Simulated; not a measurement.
Is this SnSbS2 structure stable?

The structure comes from a generated guess, relaxed at this level; another structure or a mixture of phases may lie lower.

Method: DFT PBE, scalar-relativistic, plane waves, PAW. Settings of the last relaxation (4-atom cell): 420 eV, 12×12×8 k points, Gaussian smearing of 0.10 eV, no spin polarisation.

```
Sn Sb S
1.0
     4.11290    0.00000    0.00000
     0.00000    4.11290    0.00000
     0.00000    0.00000    5.82890
Sn Sb S
1 1 2
Direct
  0.00000 0.00000 0.50000
  0.50000 0.50000 0.00000
  0.00000 0.00000 0.00000
  0.50000 0.50000 0.50000
```

Formation energies are uncorrected and refer to the elements' standard structures at the same level. The references include grey tin.

Problem. These tests were run: energy against the elements; phonons on a 2×2×1 q mesh. What do they show?

Solution.

| test | result |
| --- | --- |
| energy against the elements | −0.16 eV/atom |
| phonons on a 2×2×1 q mesh | imaginary modes down to 122i cm⁻¹ |

It fails one test: phonons on a 2×2×1 q mesh. So it isn't even a local minimum.

These runs have no spin–orbit coupling, which can matter for Sb. An odd number of electrons in the primitive cell allows no gap without spin; a larger cell or a magnetic state could open one. The reference form of S is held partly by dispersion forces, which this level lacks. The run for the phonons used a 12×12×8 k mesh and Fermi–Dirac smearing of 0.15 eV.

Wall times with 4 atoms in the input, where recorded: PBE single point, 3.6 s; PBE cell relaxation, 91 s. They ran on one thread of Arm Neoverse V2. Launch command: `dft run input.yaml --threads 1 --pin off --max-ram 2560MiB --backend cpu --events-out ev --progress --plain --runs-dir out`. The times give a sense of scale, and aren't a controlled comparison. The hosts were shared with other jobs. The program was a development build.
